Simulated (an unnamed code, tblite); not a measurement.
# KNaBr₂ with GFN1-xTB from a Python script

These are simulated results from tblite 0.8.0, not measurements. The cell was built from a prototype and was relaxed with r2SCAN in plane waves (unnamed code). It may be hypothetical. All runs are without spin polarisation.

It is trigonal, R-3m (No. 166); conventional cell a = 4.418 Å, c = 21.961 Å, 30.94 Å³ an atom. Na is surrounded by 6 Br at 3.03 Å; K is surrounded by 6 Br at 3.25 Å; Br is surrounded by 3 Na at 3.03 Å and 3 K at 3.25 Å.

tblite solves periodic systems at the zone centre alone, so the script builds a cluster of 3×3×1 conventional cells (108 atoms), which folds in a coarse mesh of k points.

run.py reads:

```python
import json
from ase import Atoms
from ase.build import make_supercell
from ase.units import Bohr, GPa, Hartree
from tblite.interface import Calculator

atoms = Atoms(['Na', 'K', 'Br', 'Br'],
              cell=[[2.20921042, 1.27548823, 7.32029765], [-2.20921042, 1.27548823, 7.32029765], [0.0, -2.55097646, 7.32029765]],
              scaled_positions=[[1.0, 0.0, 0.0], [0.5, 0.5, 0.5], [0.258724571, 0.258724571, 0.258724571], [0.741275429, 0.741275429, 0.741275429]],
              pbc=True)
cluster = make_supercell(atoms, [[3, -3, 0], [0, 3, -3], [1, 1, 1]])
calc = Calculator('GFN1-xTB', cluster.numbers, cluster.positions / Bohr, lattice=cluster.cell[:] / Bohr, periodic=cluster.pbc)
calc.set('temperature', 0.02 / Hartree)
calc.set('max-iter', 150)
res = calc.singlepoint()
levels = res.get('orbital-energies') * Hartree
nv = round(res.get('orbital-occupations').sum() / 2)
cells = len(cluster) // len(atoms)
out = {'energy_per_cell': res.get('energy') * Hartree / cells, 'homo': levels[nv - 1], 'lumo': levels[nv],
       'stress': (-res.get('virial') * Hartree / cluster.get_volume() / GPa).tolist(), 'charges': res.get('charges')[:len(atoms)].tolist(), 'electrons': 2 * nv / cells}
json.dump(out, open('results.json', 'w'))
for key, value in out.items():
    print(key, value)
```

Command: `python run.py`.

Output:

```
------------------------------------------------------------
  cycle        total energy    energy error   density error
------------------------------------------------------------
      1     -232.0965748601  -2.3165302E+02   5.4245921E-01
      2     -232.6181866173  -5.2161176E-01   2.9312776E-01
      3     -172.9740358562   5.9644151E+01   3.8160050E-01
      4     -231.7075939189  -5.8733558E+01   9.5818554E-02
      5     -231.8961350364  -1.8854112E-01   1.2717484E-01
      6     -233.0622805020  -1.1661455E+00   2.9637410E-02
      7     -233.1208920627  -5.8611561E-02   2.5840204E-02
      8     -233.2984718880  -1.7757983E-01   8.8519935E-04
      9     -233.2984421132   2.9774856E-05   4.5411633E-04
     10     -233.2983791440   6.2969191E-05   5.9796757E-04
     11     -233.2985060855  -1.2694150E-04   9.4947125E-05
     12     -233.2985086705  -2.5849782E-06   1.6534670E-05
     13     -233.2985087576  -8.7113875E-08   8.9499916E-07
------------------------------------------------------------

energy_per_cell -235.12502891526427
homo 4.501338008529027
lumo 5.570853367484624
stress [[-1.2629674778554476, -0.0052392519959191565, -6.97556688020189e-05], [-0.005239251995919186, -1.2690114543563908, -0.0003115456751985246], [-6.975566880203601e-05, -0.00031154567519854653, -1.4516760290928712]]
charges [0.5363374734229294, 0.3662789643245491, -0.45124422081083165, -0.45152554104796855]
electrons 16.0
```

The cycle table is in hartree for the whole cluster, and the lines after it are in eV (the energy for one cell). The printed stress is in GPa and positive in compression, and the pressure is its mean diagonal.

GFN1-xTB gives a gap of 1.07 eV. On the same cell, plane-wave PBE (unnamed code, 8×8×8 k points and the special points) gives a gap of 4.26 eV and r2SCAN a gap of 4.96 eV; on shared hosts these took about 9.8 and 21 core-seconds on the 4-atom cell. Semilocal gaps usually lie below measured ones. xTB was fitted to molecules, so gaps, charges and pressures of solids can be far off, and the gap also depends on the size of the cluster.

The same script was run on cells scaled at fixed shape and fractional coordinates:

```csv
volume (Å³/atom),energy (meV/atom),"pressure (GPa, positive in compression)",gap (eV)
27.23,-11.0,0.59,1.54
29.08,-11.3,-0.58,1.29
30.94,0.0,-1.33,1.07
32.80,18.5,-1.84,0.88
34.65,41.9,-2.18,0.72
```

A Birch-Murnaghan fit puts the minimum at 28.17 Å³/atom, 9.0 % below the given cell, with a bulk modulus of 18.5 GPa at fixed shape.

xTB was fitted mostly to molecules, and a small cluster samples few k points, so gaps, pressures and kinks along a curve can be far from a solid's.

The runs are scalar-relativistic, without spin-orbit coupling.
